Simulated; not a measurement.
SnS:

```
CELL_PARAMETERS angstrom
3.66318 0.00000 0.00000
0.00000 3.66318 0.00000
0.00000 0.00000 3.66318
ATOMIC_POSITIONS crystal
Sn 0.00000 0.00000 0.00000
S 0.50000 0.50000 0.50000
```

The cell was built by a generator and needn't be a form met in nature.

| Item | Value |
| --- | --- |
| Program | unnamed code |
| Task | relaxation of cell and atoms |
| Functional | revPBE |
| Potentials or basis | built-in PAW |
| Cutoff | 420 eV (not typed: the program's choice for these potentials) |
| k mesh | 7 × 7 × 7 |
| Occupations | fermi-dirac, width 0.05 eV |
| Spin | no spin polarisation |

At the start: volume 24.58 Å³/atom.

Q: Where does the relaxation end?

A: It ends after 5 steps and the volume is 22.93 Å³/atom (-6.7 %); space group Pm-3m (No. 221, to 0.05 Å).

Step by step:
```
step  energy change (eV)  largest force (eV/Å)  volume (Å³)
   1              0.0000                0.0000        49.16
   2             -0.0369                0.0000        45.46
   3             -0.0375                0.0000        45.92
   4             -0.0375                0.0000        45.87
   5             -0.0370                0.0000        45.87
```

Final structure:
```yaml
crystal:
  lattice:
    - [3.57961, 0.00000, 0.00000]
    - [0.00000, 3.57961, 0.00000]
    - [0.00000, 0.00000, 3.57961]
  atoms:
    - { symbol: Sn, position: [0.00000, 0.00000, 0.00000] }
    - { symbol: S, position: [0.50000, 0.50000, 0.50000] }
```

Caveat: the plane-wave basis is chosen anew once the cell has moved, so the energies of steps on either side of that aren't comparable; the PAW data sets come from PBE, with cores solved anew for the run's functional, which leaves a small shift of forces and pressure.

Timing: the revPBE cell relaxation behind this (2 atoms in its input) took 2.5 s (wall time) on 2 threads of Arm Neoverse V2, with a peak memory of 0.3 GiB. Launch command: `dft run input.yaml --threads 2 --pin off --max-ram 5632MiB --backend cpu --events-out ev --progress --plain --runs-dir out`. The host was shared with other jobs. The program was a development build.
